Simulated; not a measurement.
All numbers below come from DFT PBE, scalar-relativistic, plane waves, PAW. All cells share a 420 eV cutoff and Γ-centred k meshes spaced about 0.3 Å⁻¹ or finer (0.25 for metals, 2π included). Collinear spin where magnetic atoms keep a moment.

These are static total energies at zero pressure.

Two forms of MnRuN2 were relaxed alike.

A. (ferromagnetic moments up to 0.4 μB)

```xyz
8
Lattice="-2.2114 2.2114 4.3485 2.2114 -2.2114 4.3485 2.2114 2.2114 -4.3485" Properties=species:S:1:pos:R:3 pbc="T T T"
Mn    0.0000    0.0000    0.0000
Mn    0.0000    2.2114    2.1742
Ru    0.0000    0.0000    4.3485
Ru    2.2114    0.0000    2.1742
N     1.1057    1.2535    3.2614
N     1.1057    0.9579   -1.0871
N     1.2535   -1.1057    5.4356
N     0.9579    3.3171    1.0871
```

B. (ferromagnetic moments up to 0.5 μB)

```xyz
4
Lattice="2.6388 0.0000 0.0000 -1.3194 2.2852 0.0000 0.0000 0.0000 6.3691" Properties=species:S:1:pos:R:3 pbc="T T T"
Mn    0.0000    0.0000    0.0000
Ru    0.0000    1.5235    3.1846
N     0.0000    1.5235    5.1846
N     0.0000    1.5235    1.1845
```

Task: Which form is favoured at zero pressure, and by what margin per atom?

Result: A is lower, by 184 meV/atom. A has the chalcopyrite type, space group I-42d (No. 122), 10.6 Å³/atom and no gap on its mesh; B has space group P-6m2 (No. 187), 9.6 Å³/atom and no gap. Counting N atoms around Mn and Ru (those within 1.25 times the shortest such distance or 1.15 times the sum of covalent radii), A has Mn 4, Ru 4 and B has Mn 6, Ru 2. The lower one is the more open, so pressure narrows the difference. In A, Mn is surrounded by 4 N at 1.82 Å, 4 Mn at 3.10 Å and 8 Ru at 3.10–3.13 Å; around Ru lie 4 N at 1.99 Å, 4 Ru at 3.10 Å and 8 Mn at 3.10–3.13 Å; around N lie 2 Mn at 1.82 Å and 2 Ru at 1.99 Å. In B, Mn is surrounded by 6 N at 1.93 Å; Ru is surrounded by 2 N at 2.00 Å and 6 Ru at 2.64 Å; N is surrounded by 3 Mn at 1.93 Å and 1 Ru at 2.00 Å. Both come from trial cells of a structure search, whose lowest cell (P-4m2, 10.6 Å³/atom) lies 17 meV/atom below the lower of the two.

The magnetic state reached may not be the lowest. Cells relaxed within their symmetry can be saddle points. Some types were kept out of the candidates beforehand, so the set may lack a known form.

Timing: 3 of the runs behind this (PBE cell relaxation; inputs of 4 to 8 atoms) took 3.2 to 13 min of wall time each, on one thread of Intel Xeon at 2.7 GHz. Launch command: `dft run input.yaml --threads 1 --pin off --max-ram 2560MiB --backend cpu --events-out ev --progress --plain --runs-dir out`. The hosts were shared with other jobs. The program was a development build.
